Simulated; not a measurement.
A plane-wave DFT run (scalar-relativistic PAW potentials unless the input names others): input and command.

```yaml
crystal:
  lattice:
    - [3.3302707086, 0.0, 0.0]
    - [-1.6651353543, 2.8840990352, 0.0]
    - [0.0, 0.0, 16.3077770461]
  atoms:
    - { symbol: Zr, position: [0.0, 0.0, 0.0] }
    - { symbol: C, position: [0.6666666667, 0.3333333333, 0.0833333333] }
    - { symbol: Zr, position: [0.3333333333, 0.6666666667, 0.1666666667] }
    - { symbol: C, position: [0.6666666667, 0.3333333333, 0.25] }
    - { symbol: Zr, position: [0.0, 0.0, 0.3333333333] }
    - { symbol: C, position: [0.3333333333, 0.6666666667, 0.4166666667] }
    - { symbol: Zr, position: [0.6666666667, 0.3333333333, 0.5] }
    - { symbol: C, position: [0.0, 0.0, 0.5833333333] }
    - { symbol: Zr, position: [0.3333333333, 0.6666666667, 0.6666666667] }
    - { symbol: C, position: [0.0, 0.0, 0.75] }
    - { symbol: Zr, position: [0.6666666667, 0.3333333333, 0.8333333333] }
    - { symbol: C, position: [0.3333333333, 0.6666666667, 0.9166666667] }
basis:
  ecutwfc: 420
kpoints:
  mp_grid: { grid: [12, 12, 3] }
hamiltonian:
  xc: pbe
scf:
  max_iter: 60
output:
  forces: true
  eigenvalues: true
  stress: true
relax:
  adjacent_minimum: "off"
  f_tol: 0.01
  max_steps: 45
  cell: { stress_tol: 0.05 }
```

```bash
dft run input.yaml --threads 1 --pin off --max-ram 2560MiB --backend cpu --events-out ev --progress --plain --runs-dir out
```

Task: What is wrong with this input?

Result: The program refuses it, because of no occupation method (scf.occupations: {"method": "gaussian", "width": 0.1} → not typed). With the sound run's settings it is accepted.

Abridged log:
```
Error: YAML parse error: `scf.occupations.method` is required: fixed only where the cell keeps a band gap throughout the run, explicit beside scf.occupations.values (under evaluate: without them), else a smearing such as fermi_dirac (scf.occupations.width is optional; its entry in the input reference gives the default)
```